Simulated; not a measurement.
BaAg2SnSe4: relaxation

The command:

```bash
dft run input.yaml --threads 2 --pin off --max-ram 2560MiB --backend cpu --events-out ev --progress --plain --runs-dir out
```

The input file (plane waves):

```yaml
crystal:
  lattice:
    - [-3.635534, 4.14054, 3.496274]
    - [3.635534, -4.14054, 3.496274]
    - [3.635534, 4.14054, -3.496274]
  atoms:
    - { symbol: Ba, position: [0.0, 0.0, 0.0] }
    - { symbol: Sn, position: [0.5, 0.0, 0.5] }
    - { symbol: Ag, position: [0.2041, 0.5, 0.7041] }
    - { symbol: Ag, position: [0.7959, 0.5, 0.2959] }
    - { symbol: Se, position: [0.5335, 0.3959, 0.5262] }
    - { symbol: Se, position: [0.8697, 0.0073, 0.4738] }
    - { symbol: Se, position: [0.4665, 0.9927, 0.8624] }
    - { symbol: Se, position: [0.1303, 0.6041, 0.1376] }
  symmetry: { tolerance: 0.0003 }
kpoints:
  mp_grid: { grid: [5, 5, 5], shift: [0, 0, 0] }
magnetization:
  spin_polarized: false
scf:
  occupations: { method: methfessel_paxton, width: 0.0303 }
  lower_state_search: "off"
hamiltonian:
  pseudopotentials: { kind: paw }
  xc: r2scan
basis:
  ecutwfc: 500
  fft_grid_basis: typed
relax:
  max_steps: 60
  cell: { p_target: 5.0 }
  f_tol: 0.03
output:
  forces: true
  stress: true
  eigenvalues: true
  bader: true
  populations: true
  elf: true
  write_potential: true
  volumetric_format: npy
  dos:
    e_range: [-12, 8]
    de: 0.05
    projected: { site_lists: { Ag: [Ag], Ba: [Ba], Se: [Se], Sn: [Sn] } }
  write_density: true
checkpoint:
  read: saved_state
```

Origin of the cell: a known structure type with other elements, at an estimated volume, so it need not be a known compound.

The saved state is a converged single point of the same cell.

Steps («new basis» is an SCF on plane waves selected anew at the same cell):

```
step  ΔH (meV/atom)  max force component (eV/Å)  P (GPa)  volume (Å³)  SCF iterations   step was
   1            0.0                       0.813     5.80       210.52               6   accepted
   2          -24.4                       0.371     5.66       199.80               8   accepted
   3          -33.5                       0.100     4.71       204.30               7   accepted
   4          -34.1                       0.078     4.92       203.74               6   accepted
   5          -34.7                       0.019     5.00       203.48               6   accepted
   6          -34.7                       0.009     5.06       203.50               7   accepted
   7          -34.7                       0.004     4.98       203.70               6   accepted
   8          -34.7                       0.004     4.98       203.70               5  new basis
```

Step 1, with forces in eV/Å:

```xyz
8
Lattice="-3.636 4.141 3.496 3.636 -4.141 3.496 3.636 4.141 -3.496" Properties=species:S:1:pos:R:3:forces:R:3 pbc="T T T" step=1
Ba    0.000    0.000    0.000    0.000    0.000    0.000
Sn    0.000    4.141    0.000    0.000    0.000    0.000
Ag    3.636    1.690    0.000    0.000   -0.082    0.000
Ag    0.000    2.450    3.496    0.000    0.082    0.000
Se    1.413    2.748    1.410    0.813   -0.586    0.468
Se   -1.413    5.533    1.410   -0.813    0.586    0.468
Se    5.048    1.392    2.087    0.813    0.586   -0.468
Se    2.223   -1.392    2.087   -0.813   -0.586   -0.468
```

Step 2, with forces in eV/Å:

```xyz
8
Lattice="-3.603 3.960 3.501 3.603 -3.960 3.501 3.603 3.960 -3.501" Properties=species:S:1:pos:R:3:forces:R:3 pbc="T T T" step=2
Ba    0.000    0.000    0.000    0.000    0.000    0.000
Sn    0.000    3.960    0.000    0.000    0.000    0.000
Ag    3.603    1.546    0.000    0.000   -0.134    0.000
Ag    0.000    2.414    3.501    0.000    0.134    0.000
Se    1.539    2.563    1.463   -0.371    0.199   -0.319
Se   -1.539    5.356    1.463    0.371   -0.199   -0.319
Se    5.142    1.396    2.038   -0.371   -0.199    0.319
Se    2.065   -1.396    2.038    0.371    0.199    0.319
```

Step 3, with forces in eV/Å:

```xyz
8
Lattice="-3.608 3.986 3.551 3.608 -3.986 3.551 3.608 3.986 -3.551" Properties=species:S:1:pos:R:3:forces:R:3 pbc="T T T" step=3
Ba    0.000    0.000    0.000    0.000    0.000    0.000
Sn    0.000    3.986    0.000    0.000    0.000    0.000
Ag    3.608    1.539    0.000    0.000   -0.089    0.000
Ag    0.000    2.447    3.551    0.000    0.089    0.000
Se    1.496    2.591    1.465   -0.069    0.042   -0.100
Se   -1.496    5.381    1.465    0.069   -0.042   -0.100
Se    5.105    1.395    2.086   -0.069   -0.042    0.100
Se    2.112   -1.395    2.086    0.069    0.042    0.100
```

Step 4, with forces in eV/Å:

```xyz
8
Lattice="-3.610 3.970 3.555 3.610 -3.970 3.555 3.610 3.970 -3.555" Properties=species:S:1:pos:R:3:forces:R:3 pbc="T T T" step=4
Ba    0.000    0.000    0.000    0.000    0.000    0.000
Sn    0.000    3.970    0.000    0.000    0.000    0.000
Ag    3.610    1.526    0.000    0.000   -0.078    0.000
Ag    0.000    2.443    3.555    0.000    0.078    0.000
Se    1.490    2.572    1.458   -0.019    0.045   -0.025
Se   -1.490    5.368    1.458    0.019   -0.045   -0.025
Se    5.100    1.398    2.096   -0.019   -0.045    0.025
Se    2.119   -1.398    2.096    0.019    0.045    0.025
```

Step 5, with forces in eV/Å:

```xyz
8
Lattice="-3.607 3.962 3.560 3.607 -3.962 3.560 3.607 3.962 -3.560" Properties=species:S:1:pos:R:3:forces:R:3 pbc="T T T" step=5
Ba    0.000    0.000    0.000    0.000    0.000    0.000
Sn    0.000    3.962    0.000    0.000    0.000    0.000
Ag    3.607    1.487    0.000    0.000   -0.019    0.000
Ag    0.000    2.475    3.560    0.000    0.019    0.000
Se    1.493    2.574    1.458   -0.002   -0.010    0.012
Se   -1.493    5.349    1.458    0.002    0.010    0.012
Se    5.100    1.388    2.102   -0.002    0.010   -0.012
Se    2.114   -1.388    2.102    0.002   -0.010   -0.012
```

Step 8, with forces in eV/Å:

```xyz
8
Lattice="-3.600 3.977 3.556 3.600 -3.977 3.556 3.600 3.977 -3.556" Properties=species:S:1:pos:R:3:forces:R:3 pbc="T T T" step=8
Ba    0.000    0.000    0.000    0.000    0.000    0.000
Sn    0.000    3.977    0.000    0.000    0.000    0.000
Ag    3.600    1.476    0.000    0.000    0.000    0.000
Ag    0.000    2.502    3.556    0.000    0.000    0.000
Se    1.491    2.583    1.455   -0.004    0.001    0.004
Se   -1.491    5.371    1.455    0.004   -0.001    0.004
Se    5.091    1.394    2.101   -0.004   -0.001   -0.004
Se    2.110   -1.394    2.101    0.004    0.001   -0.004
```

```
Enthalpy lowered by     : 34.7 meV/atom
Volume change           : -3.24 %
Final pressure          : 4.98 GPa
Relaxation steps listed : 8
```

Caveats: the relaxation held the start's symmetry, so the end may be a saddle point.

The run took 450 s of wall time on 2 CPU thread(s) of a shared host, from a saved density.
